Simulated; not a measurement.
An O vacancy in wurtzite ZnO, 95 atoms, charge +2

All numbers come from an electronic-structure code (PAW, plane waves, no spin–orbit coupling) at the single k point (¼, ¼, ¼) without its symmetry partners. The atoms were relaxed with PBEsol in a fixed cell; other functionals are single points on those atoms unless said otherwise. The valence top and gap of the host come from its small cell on a dense mesh, with the band extrema sought between the mesh points, lined up by the mean potential, PBEsol gap 0.70 eV, HSE06 gap 2.53 eV. The charge correction uses an assumed dielectric constant of 8.3.

Cell: a = 9.690 Å, b = 11.189 Å, c = 10.429 Å, α = 90.00°, β = 90.00°, γ = 90.00°.

Nearest atoms after relaxation, from the placed atom (for vacancies from the middle of the vacant sites): Zn at 2.42 Å, Zn at 2.42 Å, Zn at 2.44 Å, Zn at 2.45 Å, O at 3.21 Å, O at 3.21 Å, O at 3.21 Å, O at 3.21 Å.

Chemical potentials μ are those of reference phases of the elements at zero temperature by the same functional (the usual solids, diamond for C, grey Sn, and the molecules H2, N2, O2, F2, Cl2, Br2 and S8).

| functional | E(defect) − E(host) − Σ nμ + q·E_VBM (eV) | monopole (eV) | alignment (eV) | formation energy at E_F = VBM (eV) | moment (μB) | wall time, shared host |
| --- | --- | --- | --- | --- | --- | --- |
| PBEsol | 2.21 | 0.94 | -0.44 | 2.71 | 0 (no spin) | 12 s on NVIDIA GB300 (relaxation) |

Problem. Estimate the formation energy and moment that HSE06 gives on these atoms.

Solution. 0.70 eV at E_F = VBM (0.14 eV before the monopole term 0.94 eV and the alignment -0.38 eV), moment 0 (no spin).

HSE06 one-electron levels near the gap (the ten most localised at most), from the host's valence top, not corrected for the charge's images:

```tsv
level (eV)	spin	filling	atoms sharing it	element of the atom with most weight
-0.27	both	2.00	60.6	spread
-0.27	both	2.00	64.5	spread
-0.22	both	2.00	62.5	spread
-0.21	both	2.00	65.8	spread
-0.01	both	2.00	60.0	spread
0.06	both	2.00	58.9	spread
```

All elements are taken at their own reference at once; growth conditions shift these energies, within the limits that competing phases set.

One k point and a cell of this size can leave errors of several tenths of an eV in such numbers.
